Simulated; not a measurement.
**Structures of Ca3B: which is lowest?**

Plane-wave DFT with scalar-relativistic PAW potentials, cutoff 420 eV, Γ-centred meshes chosen by cell and gap, Gaussian smearing with energies taken to zero width. Every cell was relaxed (cell and atoms) in a run of its own, within the symmetry of its start. Functional: PBE.

Relaxed structures (starts from databases or built by putting these elements on another compound's sites):
A. P2_1/m, 8 atoms in the computed cell, a = 7.477 Å, b = 3.653 Å, c = 9.002 Å, β = 102.1°; sites (symmetry × multiplicity) Ca m × 2 + m × 2 + m × 2, B m × 2; start: built
B. R-3c, 8 atoms in the computed cell, a = 6.759 Å, c = 19.272 Å; sites (symmetry × multiplicity) Ca .2 × 18, B -3. × 6; start: built
C. P6_3/mmc, 8 atoms in the computed cell, a = 9.088 Å, c = 3.766 Å; sites (symmetry × multiplicity) Ca mm2 × 6, B -6m2 × 2; start: built

Question: Rank them by energy. Could pressure change the order?

Answer:
| structure | group | E − E(lowest) (meV/atom) | V (Å³/atom) | gap on mesh (eV) |
| --- | --- | --- | --- | --- |
| B | R-3c | 0.0 | 31.76 | 0.00 |
| A | P2_1/m | 18.7 | 30.05 | 0.00 |
| C | P6_3/mmc | 187 | 33.67 | 0.00 |

B is lowest, 19 meV/atom under A. A is denser by 1.72 Å³/atom, so pressure favours it: ΔE/ΔV, with ΔE in eV and 1 eV/Å³ = 160.2 GPa, gives about 1.7 GPa for equal enthalpy if both cells were rigid, a rough figure since the two compress differently. Other structures may lie lower than all of these, and vibrations aren't counted.

Run times: 3 timed runs behind this (PBE cell relaxation; inputs of 8 atoms) needed 40 s to 6.7 min of wall time each, on one thread of Arm Neoverse V2 or Intel Xeon 6975P-C (Granite Rapids). Launch command: `dft run input.yaml --threads 1 --pin off --max-ram 2560MiB --backend cpu --events-out ev --progress --plain --runs-dir out`. The hosts were shared with other jobs. The program was a development build.
